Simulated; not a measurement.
Input

```yaml
crystal:
  lattice:
    - [14.0, 0.0, 0.0]
    - [0.0, 14.4, 0.0]
    - [0.0, 0.0, 14.8]
  atoms:
    - { symbol: Ru, position: [0.5, 0.5, 0.5], spin: 4.0 }
  symmetry: { detect: false, time_reversal: true }
hamiltonian:
  xc: pbesol
  pseudopotentials:
    kind: paw
    paw:
      Ru: "pseudopotentials/Ru.paw"
basis:
  ecutwfc: 420
  fft_grid_basis: typed
kpoints:
  mp_grid: { grid: [1, 1, 1], shift: [0, 0, 0] }
magnetization:
  spin_polarized: true
scf:
  occupations: { method: fermi_dirac, width: 0.01 }
```

Terminal output

```
Warning: the record states the generating functional pbe (its physics header spells it `PBE`), which answers neither for hamiltonian.xc's functional nor for the pbesol family's — results may be inconsistent (PPs are generated against a specific XC)
Engine: dft, aarch64-unknown-linux-gnu
Pseudopotentials: kind: paw
Pseudopotential: Ru, paw, valence charge 16, recommended cutoff 420 eV (normal) 
Functional definition: PBEsol
  exchange = pbesol_x
  correlation = pbesol_c
Crystal: 1 atoms, lattice volume = 2983.680 Å³
Basis set: ecut = 420 eV, 58327 PW (Γ)
Bands: 14, of which v1, the nominal top of the filled ones, is band 8 counted from 1 (7 counted from 0)
Symmetry: 1 space group operations
k-points: 1
Non-local potential: Ru, projectors of the file, l = 0: 3, l = 1: 2, l = 2: 2, l = 3: 1
PAW form: soft (Blöchl's): semilocal exchange-correlation on the pseudo side does not see the compensation charge
PAW frozen core: Ru, regenerated for the run's functional, and the local potential with it (the file was generated under x = pbe(κ = 0.804, μ = 0.2195149727645171), c = pbe(β = 0.06672455060314922))
PAW one-centre angular grid: Ru, 590 points (default); XC on 64 Gauss nodes
Initial density: superposition of atomic densities (neutral atoms: chi_scale 0, normalization atom)
Starting moments: Σ|m| = 4 μB on 1 of 1 site
Initial wavefunctions: pseudopotential atomic-orbital guess
Functional: x = pbesol(κ = 0.804, μ = 0.12345679012345678), c = pbesol(β = 0.046)
iter 1 solved again at ethr=2.53e-3 eV; its pass at ethr=3.10e-3 eV (dr2=4.05e-1 eV) is discarded
SCF iter   1: F=—  HF=-5808.457708 eV  |F-HF|=—  |Δ(HF+E_count)|=         —  Δρ=8.30e-3 (↑3.22e-4 ↓8.30e-3)  dr2=4.05e-1  dr2_m=4.72e-1  M=4.000 μB ∫|m|=4.004 μB  β_m=0.30  ethr=2.53e-3  ⟨swp⟩=1.0  Hψ=234  notcnv=0
Mixer restart at iter 1: flushing history
spin=Collinear: Resta preconditioning applied to the charge; magnetization (m = ρ↑ − ρ↓) channel mixes plain (no charge-response kernel on spin).
SCF iter   2: F=—  HF=-5808.585894 eV  |F-HF|=—  |Δ(HF+E_count)|=   1.28e-1  Δρ=5.86e-3 (↑2.60e-4 ↓5.86e-3)  dr2=1.95e-1  dr2_m=2.46e-1  M=4.000 μB ∫|m|=4.005 μB  β_m=0.65  ethr=2.53e-3  ⟨swp⟩=1.5  Hψ=29  notcnv=0
SCF iter   3: F=—  HF=-5808.729729 eV  |F-HF|=—  |Δ(HF+E_count)|=   1.44e-1  Δρ=3.20e-4 (↑3.20e-4 ↓1.18e-4)  dr2=2.53e-3  dr2_m=6.31e-4  M=4.000 μB ∫|m|=4.009 μB  β_m=0.58  ethr=1.22e-3  ⟨swp⟩=2.5  Hψ=61  notcnv=0
SCF iter   4: F=—  HF=-5808.728771 eV  |F-HF|=—  |Δ(HF+E_count)|=   9.58e-4  Δρ=1.61e-4 (↑1.61e-4 ↓5.35e-5)  dr2=2.88e-4  dr2_m=1.25e-4  M=4.000 μB ∫|m|=4.009 μB  β_m=0.76  ethr=1.58e-5  ⟨swp⟩=3.5  Hψ=67  notcnv=0
SCF iter   5: F=—  HF=-5808.729008 eV  |F-HF|=—  |Δ(HF+E_count)|=   2.37e-4  Δρ=3.64e-5 (↑3.64e-5 ↓1.23e-5)  dr2=3.61e-5  dr2_m=1.03e-5  M=4.000 μB ∫|m|=4.009 μB  β_m=0.79  ethr=1.80e-6  ⟨swp⟩=2.5  Hψ=48  notcnv=0
SCF iter   6: F=—  HF=-5808.729014 eV  |F-HF|=—  |Δ(HF+E_count)|=   6.37e-6  Δρ=1.33e-5 (↑1.33e-5 ↓5.97e-6)  dr2=4.33e-6  dr2_m=1.39e-6  M=4.000 μB ∫|m|=4.009 μB  β_m=0.79  ethr=2.26e-7  ⟨swp⟩=2.5  Hψ=45  notcnv=0
SCF iter   7: F=—  HF=-5808.729013 eV  |F-HF|=—  |Δ(HF+E_count)|=   7.64e-7  Δρ=2.77e-6 (↑2.77e-6 ↓1.25e-6)  dr2=1.89e-7  dr2_m=5.82e-8  M=4.000 μB ∫|m|=4.009 μB  β_m=0.76  ethr=2.71e-8  ⟨swp⟩=3.0  Hψ=48  notcnv=0
SCF iter   8: F=-5808.729013 eV  HF=-5808.729013 eV  |F-HF|=6.64e-11  |Δ(HF+E_count)|=   2.65e-8  Δρ=2.98e-7 (↑2.98e-7 ↓2.74e-7)  dr2=3.39e-9  dr2_m=9.54e-10  M=4.000 μB ∫|m|=4.009 μB  ethr=6.25e-10  ⟨swp⟩=1.0  Hψ=79  notcnv=0
SCF 1 converged in 8 iterations: F = -5808.729013 eV  dr2 = 3.39e-9
iteration 8: the least curvature of the free energy that was read at this close is 0.002 (0.096 in the run's own bands): near zero (its residual is 0.005), and the free energy falls along no way that was tried (none was if the reading's last walks met no value under 0.05)
SCF converged after 8 iterations
Magnetization: 4.0000 μB (10.0000 up, 6.0000 down)
Absolute magnetization: 4.0066 μB (∫|ρ↑−ρ↓|, with the PAW one-centre terms)
Spin contamination: 0.0012 ħ² per cell (⟨S²⟩ above its minimum at these occupations)
Per-site moments (μB) at R_I (Å): [(3.9999463314496726, 5.775)]
Free energy (F): -5808.729013 eV
Harris-Foulkes:  -5808.729013 eV  (|F-HF|=6.64e-11)
Internal energy: -5808.729013 eV  (E = F + TS)
E sigma→0 (E₀):  -5808.729013 eV
Fermi energy:    -3.682877 eV
--- Per-component energies (eV) ---
  E_band       = -468.747759
  E_kinetic    = 513.533895
  E_local      = -4576.848526  (includes V_loc(G=0)·N_el)
  E_nonlocal   = 354.937706
  E_hartree    = 1848.968138
  E_xc         = -182.659265
  E_vxc        = -229.359855  (∫ρ·V_xc dr)
  E_paw        = -3403.940416  (= ΣΔE_a)
  E_vpaw       = -228.944124  (= ΣTr[D̂ρ^β])
  E_aug_tail   = -0.000197  (compensation charges beyond the density's cutoff)
  E_ewald      = -362.973644
  E_core_change = 0.253296  (= ΣΔE_core)
  E_smearing   = -0.000000  (= −TS)
  E_closure    = 0.000000  (closes the sum)
  Σ components = -5808.729013   (vs F -5808.729013, Δ=0.00e0)
--- Band table (eV) ---
  k-point 0 ↑: bands = ["-76.7601", "-46.8895", "-46.8894", "-46.8894", "-6.1147", "-6.1147", "-6.1147", "-5.3856", "-5.3856", "-4.6519", "-1.0028", "-1.0017", "-1.0001", "-0.0624"]
  k-point 0 ↓: bands = ["-74.8906", "-44.8682", "-44.8681", "-44.8681", "-4.0285", "-4.0285", "-3.3332", "-3.3332", "-3.3331", "-3.0455", "-0.0346", "-0.0289", "-0.0223", "0.1192"]
```

Launched by

```sh
dft run input.yaml --threads 4 --pin off --max-ram 8192MiB --backend cpu --events-out ev --progress --plain --runs-dir out
```

On 4 threads of Arm Neoverse V1 (shared host) this took about 24 s of wall time and 90 s of CPU time, with 1.6 GiB at the peak.
